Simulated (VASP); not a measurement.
# Mg2Si in VASP: notebook, part 2 of 2

VASP 6.6.1. The steps go on from the part before.

## Step 3: Work function, PBE

File INCAR:

```
SYSTEM = Mg2Si
PREC     = Accurate       ! precision mode
ENCUT    = 520            ! plane-wave cutoff, eV
EDIFF    = 1E-6           ! SCF threshold, eV
ISMEAR   = 0              ! smearing method
SIGMA    = 0.03           ! smearing width, eV
LREAL    = .FALSE.        ! projectors in reciprocal space
LASPH    = .TRUE.         ! aspherical terms in the spheres
NELM     = 100            ! most SCF steps
ALGO     = Fast           ! electronic algorithm
ISIF     = 2              ! what is computed and relaxed
LWAVE    = .FALSE.        ! write WAVECAR
LCHARG   = .TRUE.         ! write CHGCAR
LDIPOL   = .TRUE.       
IDIPOL   = 3            
DIPOL    = 0.5 0.5 0.500
GGA      = PE             ! functional
LVHAR    = .TRUE.       
LVACPOTAV= .TRUE.       
KPAR     = 2
```

File KPOINTS:

```
Automatic mesh
0
G
  7 7 1
  0 0 0
```

File POSCAR:

```
Mg2Si                                   
1.0
    4.4967607000      0.0000000000      0.0000000000
   -2.2483804000      3.8943090000      0.0000000000
    0.0000000000      0.0000000000     31.1789060600
  Mg              Si            
     6     3
Direct
     0.0000000000000000    0.0000000000000000    0.3589943655052108
     0.3333330000000032    0.6666669999999968    0.4123909408089427
     0.6666669999999968    0.3333330000000032    0.4700000133408566
     0.0000000000000000    0.0000000000000000    0.5299999866591434
     0.3333330000000032    0.6666669999999968    0.5876090591910572
     0.6666669999999968    0.3333330000000032    0.6410056344947891
     0.6666669999999968    0.3333330000000032    0.3802289633018245
     0.3333330000000032    0.6666669999999968    0.5000016099999982
     0.0000000000000000    0.0000000000000000    0.6197710366981755
```

Potentials or basis: VASP PAW PBE potentials, release 64 (Mg, Si).

Launch:

```
cat potpaw_PBE.64/Mg/POTCAR potpaw_PBE.64/Si/POTCAR > POTCAR
mpirun -np 2 vasp_std > vasp.out
```

OUTCAR:

```text
SYSTEM = Mg2Si
   PREC = Accurate
   ENCUT = 520
   EDIFF = 1E-6
   ISMEAR = 0
   LREAL = .FALSE.
   LASPH = .TRUE.
   NELM = 100
   ISIF = 2
   GGA = PE

 ion  position               nearest neighbor table
   1  0.000  0.000  0.359-   7 2.68   7 2.68   7 2.68   2 3.08   2 3.08   2 3.08
   2  0.333  0.667  0.412-   8 2.73   7 2.78   7 2.78   7 2.78   1 3.08   1 3.08   1 3.08   3 3.16
                             3 3.16   3 3.16
   3  0.667  0.333  0.470-   8 2.76   8 2.76   8 2.76   7 2.80   2 3.16   2 3.16   2 3.16   4 3.20
                             4 3.20   4 3.20
   4  0.000  0.000  0.530-   8 2.76   8 2.76   8 2.76   9 2.80   5 3.16   5 3.16   5 3.16   3 3.20
                             3 3.20   3 3.20
   5  0.333  0.667  0.588-   8 2.73   9 2.78   9 2.78   9 2.78   6 3.08   6 3.08   6 3.08   4 3.16
                             4 3.16   4 3.16
   6  0.667  0.333  0.641-   9 2.68   9 2.68   9 2.68   5 3.08   5 3.08   5 3.08
   7  0.667  0.333  0.380-   1 2.68   1 2.68   1 2.68   2 2.78   2 2.78   2 2.78   3 2.80
   8  0.333  0.667  0.500-   5 2.73   2 2.73   4 2.76   4 2.76   4 2.76   3 2.76   3 2.76   3 2.76

   9  0.000  0.000  0.620-   6 2.68   6 2.68   6 2.68   5 2.78   5 2.78   5 2.78   4 2.80

  LATTYP: Found a hexagonal cell.
[... 341 lines left out ...]
      6      -4.4954      2.00000
[... 9 lines left out ...]
     16       1.5364      0.00000
     17       2.5410      0.00000

------------------------ aborting loop because EDIFF is reached ----------------------------------------

  FORCE on cell =-STRESS in cart. coord.  units (eV):
  Direction    XX          YY          ZZ          XY          YZ          ZX
  --------------------------------------------------------------------------------------
  -------------------------------------------------------------------------------------
  Total       -1.0559659     -1.0559659     -0.0025001      0.0000000      0.0000000     -0.0000000
  in kB       -3.0986279     -3.0986279     -0.0073364      0.0000000      0.0000000     -0.0000000
  external PRESSURE =      -2.0681974 kB  Pullay stress =       0.0000000 kB

 VOLUME and BASIS-vectors are now :
 -----------------------------------------------------------------------------
  energy-cutoff  :      520.00
  volume of cell :      546.00
      direct lattice vectors                 reciprocal lattice vectors
     4.496760700  0.000000000  0.000000000     0.222382303  0.128392485  0.000000000
    -2.248380400  3.894309000  0.000000000     0.000000000  0.256784965  0.000000000
     0.000000000  0.000000000 31.178906060     0.000000000  0.000000000  0.032072966

 POSITION                                       TOTAL-FORCE (eV/Angst)
 -----------------------------------------------------------------------------------
      0.00000      0.00000     11.19305         0.000000      0.000000      0.001032
     -0.00000      2.59621     12.85790        -0.000000     -0.000000     -0.003899
      2.24838      1.29810     14.65409         0.000000      0.000000      0.004311
      0.00000      0.00000     16.52482         0.000000     -0.000000     -0.004311
     -0.00000      2.59621     18.32101         0.000000      0.000000      0.003899
      2.24838      1.29810     19.98585         0.000000      0.000000     -0.001032
      2.24838      1.29810     11.85512        -0.000000     -0.000000     -0.000355
     -0.00000      2.59621     15.58950        -0.000000      0.000000      0.000000
      0.00000      0.00000     19.32378         0.000000      0.000000      0.000355
 -----------------------------------------------------------------------------------
    total drift:                                0.000028     -0.000016     -0.008106

  FREE ENERGIE OF THE ION-ELECTRON SYSTEM (eV)
  ---------------------------------------------------
  free  energy   TOTEN  =       -25.4311147647 eV

  energy  without entropy=      -25.4311147647  energy(sigma->0) =      -25.43111476

 vacuum level on the upper side and lower side of the slab         2.428         2.430
```

stdout:

```text
POSCAR found type information on POSCAR MgSi
 POSCAR found :  2 types and       9 ions
 scaLAPACK will be used
 LDA part: xc-table for (Slater+PW92), standard interpolation
 POSCAR, INCAR and KPOINTS ok, starting setup
 FFT: planning ... GRIDC
 FFT: planning ... GRID_SOFT
 FFT: planning ... GRID
 WAVECAR not read
 entering main loop
 -----------------------------------------------------------------------------
|                                                                             |
|           W    W    AA    RRRRR   N    N  II  N    N   GGGG   !!!           |
|           W    W   A  A   R    R  NN   N  II  NN   N  G    G  !!!           |
|           W    W  A    A  R    R  N N  N  II  N N  N  G       !!!           |
|           W WW W  AAAAAA  RRRRR   N  N N  II  N  N N  G  GGG   !            |
|           WW  WW  A    A  R   R   N   NN  II  N   NN  G    G                |
|           W    W  A    A  R    R  N    N  II  N    N   GGGG   !!!           |
|                                                                             |
|     Did not find any points to average over, which means that no vacuum     |
|     field-free region was found. Please increase the size of  your cell     |
|     in the dimension of the dipole correction to obtain accurate            |
|     workfunction values.                                                    |
|                                                                             |
 -----------------------------------------------------------------------------
```

It took 1.7 min on 2 MPI ranks of Intel Xeon Platinum 8488C (Sapphire Rapids), shared host; peak memory 0.64 GiB.

Results:

```
Free energy                            : -25.4311 eV
Largest force                          : 0.004 eV/Å
Band gap on the k mesh                 : 0.61 eV, indirect (least direct gap 1.32 eV)
Ionisation potential of the upper face : 3.34 eV
```

Forces on the atoms (eV/Å):
```
Mg   0.000  0.000  0.001
Mg   0.000  0.000 -0.004
Mg   0.000  0.000  0.004
Mg   0.000  0.000 -0.004
Mg   0.000  0.000  0.004
Mg   0.000  0.000 -0.001
Si   0.000  0.000  0.000
Si   0.000  0.000  0.000
Si   0.000  0.000  0.000
```

Levels at points of the mesh, in eV from the valence-band top:
| k point | band 9 | band 10 | band 11 | band 12 | band 13 | band 14 | band 15 | band 16 |
| --- | --- | --- | --- | --- | --- | --- | --- | --- |
| (0.00, 0.00, 0.00) | -0.27 | -0.27 | 0.00 | 0.00 | 1.32 | 1.60 | 1.99 | 2.37 |
